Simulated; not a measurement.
## SbAs: all-electron results

```
Sb As
1.0
     4.93354    0.00000    0.00000
    -2.46677    4.27257    0.00000
     0.00000    0.00000    6.21861
Sb As
2 2
Direct
  0.33333 0.66667 0.97119
  0.66667 0.33333 0.47119
  0.33333 0.66667 0.40481
  0.66667 0.33333 0.90481
```

Atom numbers follow the list: Sb1, Sb2, As3, As4.

The cell was built from the wurtzite type and relaxed in the same program, and has space group P6_3mc; it needn't be a known or the stable phase.

Spin–orbit coupling is left out, though it moves levels of the heavy atoms by tenths of an eV or more.

Methods: DFT, PBE, all-electron LAPW, scalar-relativistic; DFT, PBE, PAW with the program's default frozen-core files, scalar-relativistic.

For LAPW: a Γ-centred 10×10×5 k mesh, Fermi–Dirac smearing of 0.05 eV, basis error target 1 meV/atom, no spin polarisation. PAW takes a cutoff of 420 eV at this cell. The runs share mesh, smearing and spin set-up. Values come from LAPW unless marked.

* Band gap: none at this level of theory (metallic, semimetallic, or a small gap that the functional closes)
* Density of states at the Fermi level (0.2 eV bin): 1.32 states/eV per cell
* Löwdin charges (with 0.14 e of the cell spilling out of the atomic basis, so their sizes and signs hang on that basis): Sb1 0.27, As3 -0.20 e
* Bader charges (from the PAW run): Sb1 +0.36, As3 -0.36 e
* Volume per atom: 32.77 Å³
* Pressure at this cell: 0.3 kbar

Timing: of two timed runs behind this (inputs of 4 atoms), the shorter took 70 s of wall time and the longer 2.9 min, on one thread (processor not recorded). The program was a development build.
